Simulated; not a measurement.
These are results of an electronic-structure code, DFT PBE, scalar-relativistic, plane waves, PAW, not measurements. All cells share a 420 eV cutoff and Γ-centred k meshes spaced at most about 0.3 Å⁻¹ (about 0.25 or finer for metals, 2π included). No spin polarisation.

Temperature and zero-point effects are left out.

Compare these two cells of SrLi6, each relaxed at this level.

A.

```xyz
7
Lattice="3.5543 0.0000 0.0000 -1.7772 3.0781 0.0000 0.0000 0.0000 17.2824" Properties=species:S:1:pos:R:3 pbc="T T T"
Li    0.0000    2.0521    9.7770
Li    1.7772    1.0260   12.0394
Li    0.0000    2.0521   14.3257
Li    1.7772    1.0260    2.9567
Li    0.0000    2.0521    5.2430
Li    1.7772    1.0260    7.5054
Sr    0.0000    0.0000    0.0000
```

B.

```xyz
7
Lattice="6.1423 0.0000 0.0000 0.0000 6.1423 0.0000 0.0000 0.0000 6.1423" Properties=species:S:1:pos:R:3 pbc="T T T"
Li    4.2631    0.0000    0.0000
Li    1.8792    0.0000    0.0000
Li    0.0000    0.0000    4.2631
Li    0.0000    0.0000    1.8792
Li    0.0000    1.8792    0.0000
Li    0.0000    4.2631    0.0000
Sr    3.0711    3.0711    3.0711
```

Task: Which form is favoured at zero pressure, and by what margin per atom?

Result: A is lower, by 270 meV/atom. A has space group P-3m1 (No. 164), 27.0 Å³/atom and no gap on its mesh; B has space group Pm-3m (No. 221), 33.1 Å³/atom and no gap. Counting all near atoms (those within 1.25 times the shortest distance at each site; a plus sign parts nearer from farther groups; a slash parts the counts of unlike sites), A has Sr 12, Li 3+9/6+6 and B has Sr 24, Li 1+4. The denser one is the lower, and pressure would at first widen the difference. Even the lower one lies +0.13 eV/atom against the reference forms of the elements (uncorrected), so neither is stable at this level. Both come from invented guesses. Shaken at random and relaxed again, A came back.

Cells without such a test can be saddle points.
